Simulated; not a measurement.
Computed with DFT PBE+D3(BJ), scalar-relativistic, plane waves, PAW. Settings: cutoff 420 eV, Γ-centred meshes spaced at most about 0.3 Å⁻¹, and about 0.25 Å⁻¹ or finer for metals (2π included), Gaussian smearing. Spin is collinear in cells that carry moments; the others ran without spin or lost their moments.

Temperature and zero-point effects are left out.

Two relaxed structures of PF₂:

1. (parallel moments up to 0.3 μB)

Space group P4_2/mmc (No. 131). a = 5.494 Å, b = 5.494 Å, c = 6.512 Å, α = 90.00°, β = 90.00°, γ = 90.00°
| atom | site | symmetry | x | y | z |
| --- | --- | --- | --- | --- | --- |
| P | 2e | -4m2 | 0.0000 | 0.0000 | 0.2500 |
| F | 4j | m2m. | 0.2198 | 0.0000 | 0.0000 |

2. (no moments)

Space group P4_2/mnm (No. 136). a = 4.591 Å, b = 4.591 Å, c = 4.677 Å, α = 90.00°, β = 90.00°, γ = 90.00°
```tsv
atom	site	symmetry	x	y	z
P	2a	m.mm	0.0000	0.0000	0.0000
F	4f	m.2m	0.2677	0.2677	0.0000
```

**Question.** Which is lower in energy, and by how much?

**Answer.** Cell 2 is lower, by 157 meV/atom. Cell 1 has space group P4_2/mmc (No. 131), 32.8 Å³/atom and a gap of 0.51 eV on its mesh; cell 2 has space group P4_2/mnm (No. 136), 16.4 Å³/atom and no gap. Counting F atoms around P (those within 1.25 times the shortest such distance or 1.15 times the sum of covalent radii; the shortest distance is added where it is long for a bond), cell 1 has P 4 from 2.0 Å and cell 2 has P 2. Their magnetic states differ too. In cell 1, P is surrounded by 4 F at 2.03 Å; F has 2 P at 2.03 Å and 1 F at 2.41 Å. In cell 2, P is surrounded by 2 F at 1.74 Å; around F lies 1 P at 1.74 Å. Both come from invented guesses. The lowest form computed isn't among them: it has space group P6/mmm (No. 191), 11.3 Å³/atom and lies 96 meV/atom below the best shown.

Kohn–Sham gaps at this level usually fall short of measured ones. A magnetic state wasn't ruled out in cells without spin, among them P4_2/mnm. Another magnetic order may lie lower. Cells relaxed within their symmetry can be saddle points. Some types were kept out of the candidates beforehand, so the set may lack a known form.
